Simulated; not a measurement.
Calculated ⁹⁷Mo nuclear quadrupole resonance for Mo2C

Cell: a COD entry, its atoms then relaxed with PBE in this cell.

Space group Pbcn (No. 60); a = 4.7350, b = 6.0250, c = 5.2100 Å.

```
site  Wyckoff  site symmetry       x       y       z
  Mo       8d              1  0.2455  0.1221  0.0796
   C       4c            .2.  0.0000  0.3770  0.2500
```

One atom of each set is listed.

Level of theory: DFT, r2SCAN, plane waves and PAW, scalar-relativistic, 500 eV cutoff, Γ-centred 9×7×9 k-points, Fermi–Dirac smearing 0.05 eV.

⁹⁷Mo: I = 5/2, Q = 255.0 mb (year-2017 value). Static lattice, zero field.

Question: Predict the zero-field ⁹⁷Mo lines of each site.

Answer: For I = 5/2 and η = 0 the lines are 3|C_Q|/20 and twice that; η pulls their ratio below 2.

```json
{"site": "Mo", "atoms": "8", "V_zz (10²¹ V/m²)": "-6.23", "C_Q (MHz)": "-38.4", "η": "0.55", "line frequencies (MHz)": "7.38, 10.9"}
```

Question: And for ⁹⁵Mo (I = 5/2, Q = -22.00 mb) on Mo?

Answer: C_Q scales with Q to 3.31 MHz, with lines at 0.637, 0.944 MHz.

With no gap above 0.1 eV, as in a metal, the gradients can converge slowly in k. Without spin–orbit coupling (the program notes it for Mo) the gradients can shift by some per cent, and by up to a factor of two, as the program warns.

Hardware: 4 threads of Intel Xeon 6975P-C (Granite Rapids) (x86_64; 16 cores open to the job, memory cap 8.0 GiB, no GPU), a shared host with a load of 0.1 a core. Wall time 19 s, CPU time 70 s, peak memory 1.5 GiB.
